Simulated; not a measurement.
A crystal relaxed with r2SCAN has space group R32:H (No. 155) and a = 4.876 Å, c = 13.211 Å.

```
atom  site       x       y       z
  Xx    6c  0.6667  0.3333  0.7304
  Ga    6c  0.0000  0.0000  0.8956
   O    9e  0.3721  0.3333  0.8333
   O    9d  0.6835  0.6835  0.0000
```

With r2SCAN the valence top lies at Γ–S₀ (0.40 of the way from Γ) and the conduction bottom at Γ, 4.96 eV higher; the smallest vertical gap, at Γ, is 5.11 eV. HSE06 gives an indirect gap of 6.03 eV, from Γ–S₀ (0.40 of the way from Γ) to Γ; the least direct gap is 6.17 eV at Γ. PBE gives an indirect gap of 4.20 eV, from Γ–S₀ (0.40 of the way from Γ) to Γ; the least direct gap is 4.34 eV at Γ. Meshes: r2SCAN 6×6×6, HSE06 4×4×4, PBE 6×6×6. r2SCAN's ε∞ is 3.5 along x and y, 3.4 along z.

Question: Which element is Xx?
A. Al
B. In
C. Tl
D. B

Answer: A. Xx is Al: AlGaO₃ on the sites of the corundum structure (relaxed group R32). Around Al lie 6 O at 1.87–1.98 Å; around Ga lie 6 O at 1.91–2.07 Å; around O lie 2 Ga at 1.91 Å and 2 Al at 1.98 Å; around O lie 2 Al at 1.87 Å and 2 Ga at 2.07 Å.

All values are calculated for a non-magnetic cell, which may be hypothetical.

Where an edge lies off the special points, it is a point of the mesh or the k point where a search put PBE's edge or least direct gap, reused for the other functionals, whose own edges may lie a little apart; PBE's own value is read along its path and can be a few hundredths of an eV high.

The meshes of the hybrids are coarse, so their gaps aren't converged to the digits shown.

For a response run the program warns that the ground state's bands aren't all converged, so ε∞ carries an extra error.

Run times: 7 timed runs behind this (inputs of 10 atoms) took 11 to 70 s of wall time each (median 52 s), on 2 threads of AMD EPYC 7R13 (Zen 3), plus one NVIDIA H100 GPU for 3 of the runs. Of these: PBE band structure, 11 s on 2 threads; r2SCAN single point, 15 s on 2 threads; PBE relaxation, 49 s on 2 threads; HSE06 single point, 56 s on one NVIDIA H100 GPU, with 2 threads; r2SCAN relaxation, 65 s on 2 threads. This isn't a like-for-like benchmark. The hosts were shared, and the program was a development build.
